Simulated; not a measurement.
# Pressure against volume in B5Ru3

The cell was found from a proposed guess, not taken from experiment.

Level of theory: DFT PBE, scalar-relativistic, plane waves, PAW. The final run on the 8-atom cell used 420 eV, a Γ-centred 12×12×4 mesh, 0.10 eV smearing and no spin polarisation.

```cif
data_structure
_symmetry_space_group_name_H-M 'P 1'
_symmetry_Int_Tables_number 1
_cell_length_a 2.9229
_cell_length_b 2.9229
_cell_length_c 10.0276
_cell_angle_alpha 90.000
_cell_angle_beta 90.000
_cell_angle_gamma 120.000
_cell_volume 74.19
loop_
_atom_site_label
_atom_site_type_symbol
_atom_site_fract_x
_atom_site_fract_y
_atom_site_fract_z
_atom_site_occupancy
B1 B 0.33333 0.66667 0.64260 1
B2 B 0.66667 0.33333 0.72026 1
B3 B 0.33333 0.66667 0.35740 1
B4 B 0.66667 0.33333 0.27974 1
B5 B 0.66667 0.33333 0.00000 1
Ru1 Ru 0.33333 0.66667 0.14058 1
Ru2 Ru 0.33333 0.66667 0.85942 1
Ru3 Ru 0.66667 0.33333 0.50000 1
```

The cell was set to several volumes, with shape and atoms relaxed at each where symmetry leaves them free. Pressure is positive in compression, and energies count from the lowest row. No row has a gap on its mesh.

```csv
row,V (Å³/atom),P (GPa),ΔE (meV/atom)
1,8.161,49.13,152.6
2,8.439,33.79,81.0
3,8.717,?,?
4,8.996,9.52,8.0
5,9.274,-0.02,0.0
6,9.552,-8.17,7.3
7,9.830,-15.10,27.7
8,10.201,-22.79,71.9
```

Question: Find B = −V·ΔP/ΔV from rows 4 and 6 and from rows 1 and 2, and from the two its slope B′ and its value B0 at zero pressure.

Answer: Rows 4 and 6 give −(8.996 + 9.552)/2 × (-8.17 − (9.52))/(9.552 − 8.996) = 295.1 GPa at a mean pressure of 0.67 GPa. Rows 1 and 2 give −(8.161 + 8.439)/2 × (33.79 − (49.13))/(8.439 − 8.161) = 458.0 GPa at a mean pressure of 41.46 GPa. So B′ = (458.0 − 295.1)/(41.46 − (0.67)) = 3.99 and B0 = 295.1 − 3.99 × (0.67) = 292.4 GPa. A third-order Birch–Murnaghan fit to all the energies gives B0 = 293.2 GPa and B′ = 4.3.

Question: Estimate the pressure and energy of row 3.

Answer: From row 5, V0 = 9.274 × (1 + (-0.02)/292.4) = 9.273 Å³/atom. Murnaghan's form P = (B0/B′)·[(V0/V)^B′ − 1] gives (292.4/3.99) × [(9.273/8.717)^3.99 − 1] = 20.51 GPa; the computed pressure is 20.70 GPa, so the estimate is off by -0.19 GPa. The work of compression from row 4, with the mean of the two pressures, gives ΔE = 8.0 + (20.51 + 9.52)/2 × (8.996 − 8.717)/160.2 × 1000 = 34.1 meV/atom (1 eV/Å³ = 160.2 GPa); the computed value is 34.0 meV/atom.

All volumes keep the k mesh of the relaxed cell. A later test with randomly moved atoms came back to the same energy, though modes that don't fit the test's cell weren't probed.

Wall-clock times with 8 atoms in the input, where recorded: PBE cell relaxation (2 runs), 25 s to 1.8 min each; PBE fixed-volume relaxation (7 runs), 77 to 91 s each. They ran on one thread of Arm Neoverse V2. Launch command: `dft run input.yaml --threads 1 --pin off --max-ram 2560MiB --backend cpu --events-out ev --progress --plain --runs-dir out`. The times give a sense of scale, and aren't a controlled comparison. The hosts were shared with other jobs. The program was a development build.
